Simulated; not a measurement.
This TiGaC6N6 structure is the end of a relaxation. The cell was found from a structure generator's guess, not taken from experiment.

Computed with DFT PBE, scalar-relativistic, plane waves, PAW. Cutoff 420 eV, Γ-centred mesh, Gaussian smearing, collinear spin.

```
CELL_PARAMETERS angstrom
0.00000 5.39103 5.39103
5.39103 0.00000 5.39103
5.39103 5.39103 0.00000
ATOMIC_POSITIONS crystal
Ti 0.50000 0.50000 0.50000
Ga 0.00000 0.00000 0.00000
C 0.80185 0.19815 0.19815
C 0.19815 0.80185 0.19815
C 0.19815 0.19815 0.80185
C 0.19815 0.80185 0.80185
C 0.80185 0.19815 0.80185
C 0.80185 0.80185 0.19815
N 0.69354 0.30646 0.30646
N 0.30646 0.69354 0.30646
N 0.30646 0.30646 0.69354
N 0.30646 0.69354 0.69354
N 0.69354 0.30646 0.69354
N 0.69354 0.69354 0.30646
```

The zero of energy is the elements' standard structures at the same level (N₂ as a molecule); no fitted shifts are applied.

Task: Find its symmetry and describe it.

Result: Fm-3m (No. 225). Conventional cell: a = 10.782 Å. Around Ti lie 6 N at 2.09 Å; Ga has 6 C at 2.14 Å; around C lie 1 N at 1.17 Å and 1 Ga at 2.14 Å; around N lie 1 C at 1.17 Å and 1 Ti at 2.09 Å.

Task: How far does it lie from the elements in energy?

Result: +0.23 eV/atom. A positive value: parting into the elements would lower its energy.

Task: Is it a metal?

Result: Yes, bands cross the Fermi level on the 6×6×6 mesh.

Task: Which magnetic moments does it keep?

Result: 0.07 μB per atom net, the space between the atoms included; by site: Ti 0.6 μB.

Task: From what recipe could a structure generator have reached it?

Result: One such recipe: cyanide-bridged rock-salt net of two metals, 0 guest cations a cell (Fm-3m, No. 225). Other recipes can lead to the same cell.

The last run used collinear spin, a 6×6×6 mesh for its 14-atom cell and Gaussian smearing of 0.10 eV. In such compounds of Ti a zero gap at this level may well be an artefact, since no Hubbard U is applied. The reference form of C is held partly by dispersion forces, which this level lacks. The magnetic state reached may not be the lowest. A structure relaxed within its symmetry needn't be a true minimum.

Wall-clock times with 14 atoms in the input, where recorded: PBE single point, 22 s; PBE cell relaxation (2 runs), 1.9 to 2.3 min each. They ran on one thread of Intel Xeon Platinum 8488C (Sapphire Rapids). Launch command: `dft run input.yaml --threads 1 --pin off --max-ram 2560MiB --backend cpu --events-out ev --progress --plain --runs-dir out`. The times give a sense of scale, and aren't a controlled comparison. The hosts were shared, and the program was a development build.
